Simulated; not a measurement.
# Calculated with an electronic-structure code: Na$_{3}$Cl, single run

Run with:

```bash
dft run input.yaml --threads 1 --pin off --max-ram 2560MiB --backend cpu --events-out ev --progress --plain --runs-dir out
```

input.yaml:

```yaml
crystal:
  lattice:
    - [3.6390825, 0.03044884, -0.02994351]
    - [-1.79317179, 3.14846632, -0.00380087]
    - [-0.05286052, -0.03826585, 6.33230766]
  atoms:
    - { symbol: Cl, position: [0.303414, 0.629632, 0.234378] }
    - { symbol: Cl, position: [0.724188, 0.371146, 0.751395] }
    - { symbol: Na, position: [0.982937, 0.012955, 0.288577] }
    - { symbol: Na, position: [0.98314, 0.991672, 0.767656] }
    - { symbol: Na, position: [0.285358, 0.686325, 0.598653] }
    - { symbol: Na, position: [0.692432, 0.306517, 0.068812] }
    - { symbol: Na, position: [0.385182, 0.637817, 0.899333] }
    - { symbol: Na, position: [0.716887, 0.379258, 0.397344] }
kpoints:
  mp_grid: { grid: [4, 4, 2], shift: [0.0, 0.5, 0.0] }
magnetization:
  spin_polarized: false
scf:
  occupations: { method: gaussian, width: 0.1957 }
  max_iter: 60
hamiltonian:
  pseudopotentials: { kind: paw }
  xc: pbesol
basis:
  ecutwfc: 420
output:
  forces: true
  stress: true
  eigenvalues: true
```

Origin of the cell: a known structure type with other elements, at an estimated volume, so it need not be a known compound.

Output (shortened):

```
Pseudopotentials: kind: paw
Pseudopotential: Cl, paw, valence charge 7, recommended cutoff 420 eV (normal), Cl.paw
Pseudopotential: Na, paw, valence charge 9, recommended cutoff 420 eV (normal), Na.paw
Functional definition: PBEsol
  exchange = pbesol_x
  correlation = pbesol_c
Crystal: 8 atoms, lattice volume = 72.891 Å³
Basis set: ecut = 420 eV, 1409 PW (Γ), exchange–correlation on 50×50×90 points (8 copies of the dense FFT grid, shifted against one another)
Bands: 42, of which v1, the nominal top of the filled ones, is band 34 counted from 1 (33 counted from 0)
Symmetry: 1 space group operations
Space group: P1 (ITA 1), of the structure as read, at distance tolerance 4.2e-5 Å
k-points: 16 of 32 (time reversal used)
[… 4 lines left out …]
Initial density: superposition of atomic densities (neutral atoms: chi_scale 0, normalization atom), corrected by the library's trained network
Functional: x = pbesol(κ = 0.804, μ = 0.123457), c = pbesol(β = 0.046)
SCF iter   1: F=—  HF=-10953.371426 eV  Δρ=3.99e-2  dr2=2.07e0
SCF iter   2: F=—  HF=-10952.743403 eV  Δρ=2.05e-2  dr2=5.06e-1  defer=39
SCF iter   3: F=—  HF=-10952.548355 eV  Δρ=3.48e-3  dr2=1.04e-2  defer=39
SCF iter   4: F=—  HF=-10952.545287 eV  Δρ=8.19e-4  dr2=7.34e-4  defer=39
SCF iter   5: F=—  HF=-10952.545132 eV  Δρ=2.43e-4  dr2=3.48e-5  defer=39
SCF iter   6: F=—  HF=-10952.545218 eV  Δρ=6.85e-5  dr2=3.01e-6  defer=39
SCF iter   7: F=-10952.545217 eV  HF=-10952.545217 eV  Δρ=1.16e-5  dr2=6.82e-8
SCF 1 converged in 7 iterations: F = -10952.545217 eV  dr2 = 6.82e-8
SCF converged after 7 iterations
Free energy (F): -10952.545217 eV
Harris-Foulkes:  -10952.545217 eV  (|F-HF|=1.96e-8)
Internal energy: -10952.529101 eV  (E = F + TS)
E sigma→0 (E₀):  -10952.537159 eV
Entropy (-TS):   -0.016116 eV (-2.014 meV/atom)
[… 21 lines left out …]
  atom   4  Na     2.823665     2.540739    -0.156242
  atom   5  Na     3.253127     1.803402    -3.264000
  atom   6  Na    -1.563196    -0.922638     2.191517
  atom   7  Na    -1.342405     1.204192     1.862410
  atom   8  Na    -2.364833    -1.562735     2.013762
  max |Σ_I F_I| component: 2.65e-5 eV/Å
--- Stress (GPa, compression-positive) ---
      146.913461      -1.845978      -5.271814
       -1.845978     157.061553      -4.405456
       -5.271816      -4.405457     153.284493
  P = ⅓ Tr σ = 152.4198 GPa (1524.198 kbar)
```

**Question.** What went wrong?

**Answer.** It holds a lattice far too small: `crystal.lattice` scaled. The run converged. Its numbers aren't properties of the system.

The run took 3 s on 1 thread of Intel(R) Xeon(R) Platinum 8488C (Sapphire Rapids), with other jobs on the host, peak memory 0.35 GiB, from the program's own first density.
